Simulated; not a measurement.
Relaxing gold (dhcp)

All numbers below come from DFT, r2SCAN, plane waves (500 eV) with PAW, scalar-relativistic. The PAW files were generated under PBE, with cores re-solved for the functional.

k-point mesh 13×13×4, Fermi-Dirac smearing 0.1 eV, no spin polarisation. Cell and atoms relax.

Starting structure:

```yaml
crystal:
  lattice:
    - [2.8837471341, 0.0, 0.0]
    - [-1.441873567, 2.4973982762, 0.0]
    - [0.0, 0.0, 9.4183181399]
  atoms:
    - { symbol: Au, position: [0.0, 0.0, 0.0] }
    - { symbol: Au, position: [0.0, 0.0, 0.5] }
    - { symbol: Au, position: [0.3333333333, 0.6666666667, 0.25] }
    - { symbol: Au, position: [0.6666666667, 0.3333333333, 0.75] }
hamiltonian:
  xc: r2scan
  pseudopotentials:
    kind: paw
    paw:
      Au: "pseudopotentials/Au.paw"
basis:
  ecutwfc: 500
  fft_grid_basis: typed
kpoints:
  mp_grid: { grid: [13, 13, 4], shift: [0, 0, 0] }
magnetization:
  spin_polarized: false
scf:
  occupations: { method: fermi_dirac, width: 0.1 }
relax:
  max_steps: 60
  f_tol: 0.01
  cell: {}
```

**Question.** What cell does the relaxation end in?

**Answer.** P6_3/mmc with a = 2.893 Å, c = 9.687 Å (c/a = 3.349); 17.55 Å³ per atom against 16.96 at the start (3.5 %).

**Question.** How much energy does the relaxation gain?

**Answer.** 12.3 meV per atom.

Cost: the r2SCAN relaxation behind this (4 atoms in its input) took 3.4 min on one thread of Intel Xeon Platinum 8259CL (Skylake/Cascade Lake). Launch command: `dft run input.yaml --threads 1 --pin off --max-ram 3584MiB --backend cpu --events-out ev --progress --plain --runs-dir out`. The host was shared, and the program was a development build.
